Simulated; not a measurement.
Level of theory: DFT PBE, scalar-relativistic, plane waves, PAW. Several structures of ScNb2O3 were relaxed, and the powder pattern of one of them was computed from 10° to 70° in 2θ (λ = 1.5406 Å; lines under 1 % are left out).

Cu Kα1 powder pattern (kinematic, no thermal factors).
```tsv
2θ (°)	relative intensity
16.81	99
20.24	8
26.41	100
31.47	9
31.49	88
33.50	4
34.00	25
37.28	40
41.16	5
41.55	82
43.55	8
46.27	69
47.01	22
49.57	23
51.34	5
52.02	2
54.37	21
54.73	28
57.33	7
58.64	17
59.27	9
63.64	11
64.19	22
64.82	10
65.69	6
65.73	6
67.78	13
```

Task: Which structure gives it?
A. Space group Cmmm (No. 65), orthorhombic, a = 4.819 Å, b = 10.539 Å, c = 3.372 Å. Sc is surrounded by 2 O at 2.41 Å and 6 Nb at 3.16–3.20 Å; Nb is surrounded by 5 O at 2.11–2.14 Å, 2 Nb at 2.63 Å and 3 Sc at 3.16–3.20 Å; around O on a site of symmetry mmm lie 2 Nb at 2.11 Å and 2 Sc at 2.41 Å; 1 more site not described.
B. Space group R-3m (No. 166), trigonal, a = 5.402 Å, c = 8.939 Å. Around Sc lie 6 O at 2.16 Å and 8 Nb at 2.97–3.12 Å; around Nb lie 3 O at 2.15 Å, 4 Sc at 2.97–3.12 Å, 4 Nb at 3.00–3.12 Å and 6 O at 3.09 Å; O is surrounded by 2 Nb at 2.15 Å and 2 Sc at 2.16 Å.
C. Space group Cc (No. 9), monoclinic, a = 6.212 Å, b = 5.079 Å, c = 10.152 Å, β = 94.0°. Sc has 5 O at 2.08–2.34 Å, 7 Nb at 2.98–3.42 Å, 2 O at 3.49–3.53 Å, 1 Nb at 3.61 Å and 1 O at 3.73 Å; around Nb on its first site lie 1 O at 2.02 Å, 3 O at 2.16–2.26 Å, 3 Nb at 2.79–2.94 Å, 1 Sc at 3.05 Å, 2 Sc at 3.25–3.29 Å, 1 O at 3.50 Å, 1 Sc at 3.61 Å, 1 O at 3.62 Å and 1 O at 3.82 Å; O on its first site has 4 Nb at 2.08–2.26 Å and 1 Sc at 2.29 Å; 3 more sites not described.
D. Space group P6/mmm (No. 191), hexagonal, a = 5.537 Å, c = 3.847 Å. Sc has 2 O at 1.92 Å and 6 Nb at 3.20 Å; around Nb lie 2 O at 1.92 Å, 3 Sc at 3.20 Å and 3 Nb at 3.20 Å; around O on a site of symmetry -6m2 lie 2 Nb at 1.92 Å; 1 more site not described.

Result: A. Its strongest line, at 2θ = 26.41°, has d = λ/(2 sin θ) = 3.372 Å and is the (0 0 1) reflection of the conventional Cmmm cell with a = 4.819 Å, b = 10.539 Å, c = 3.372 Å. The others have their strongest lines at 45.3° (B); 34.2° (C); 32.3° (D).

The cells needn't be stable.
